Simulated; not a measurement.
Theory: DFT PBE, scalar-relativistic, plane waves, PAW. Settings: cutoff 420 eV, Γ-centred meshes spaced at most about 0.3 Å⁻¹, and about 0.25 Å⁻¹ or finer for metals (2π included), Gaussian smearing. No spin polarisation.

Temperature and zero-point effects are left out.

Question: Order these relaxed structures of GaBiSe₄ by energy, lowest first, with the energy over the lowest of them.
A.

```
CELL_PARAMETERS angstrom
4.03252 0.00000 0.00000
0.00000 4.03252 0.00000
0.00000 0.00000 10.59332
ATOMIC_POSITIONS crystal
Ga 0.00000 0.00000 0.50000
Bi 0.00000 0.00000 0.00000
Se 0.50000 0.50000 0.50000
Se 0.00000 0.00000 0.27530
Se 0.00000 0.00000 0.72470
Se 0.50000 0.50000 0.00000
```

B.

```
CELL_PARAMETERS angstrom
6.04789 0.00000 0.00000
0.00000 3.85523 0.00000
-1.20022 0.00000 7.09314
ATOMIC_POSITIONS crystal
Ga 0.50000 0.50000 0.50000
Bi 0.00000 0.00000 0.00000
Se 0.66208 0.50000 0.11892
Se 0.33792 0.50000 0.88108
Se 0.23375 0.00000 0.38514
Se 0.76625 0.00000 0.61486
```

C.

```
CELL_PARAMETERS angstrom
5.66878 0.00000 0.00000
0.00000 5.66878 0.00000
0.00000 0.00000 5.68228
ATOMIC_POSITIONS crystal
Ga 0.00000 0.00000 0.00000
Bi 0.50000 0.50000 0.50000
Se 0.00000 0.50000 0.50000
Se 0.50000 0.00000 0.50000
Se 0.00000 0.00000 0.50000
Se 0.50000 0.50000 0.00000
```

D.

```
CELL_PARAMETERS angstrom
0.00000 4.15666 4.15666
4.15666 0.00000 4.15666
4.15666 4.15666 0.00000
ATOMIC_POSITIONS crystal
Ga 0.00000 0.00000 0.00000
Bi 0.75000 0.75000 0.75000
Se 0.37424 0.37424 0.37424
Se 0.87727 0.37424 0.37424
Se 0.37424 0.37424 0.87727
Se 0.37424 0.87727 0.37424
```

Answer: B (0 meV/atom), C (316 meV/atom), A (369 meV/atom), D (628 meV/atom). Forms: B P2/m; C P4/mmm; A P4/mmm; D F-43m. Counting Se atoms around Bi and Ga (those within 1.25 times the shortest such distance or 1.15 times the sum of covalent radii; a plus sign parts nearer from farther groups; the shortest distance is added where it exceeds 1.18 times the sum of covalent radii): B has Ga 4+2, Bi 6; C has Ga 2, Bi 6; A has Ga 2+4, Bi 6; D has Ga 12 from 3.4 Å, Bi 12 from 3.4 Å. B holds Se–Se pairs (shortest 2.38 Å) (bonds between like non-metal atoms; other contacts aren't counted). All come from invented guesses. The lowest form computed isn't among them: it has space group P2/c (No. 13), 33.6 Å³/atom and lies 67 meV/atom below the best shown.

These runs have no spin–orbit coupling, which can matter for Bi. Cells relaxed within their symmetry can be saddle points. Some structure types and database cells were kept out of the candidates from the start, so a known form may be missing.
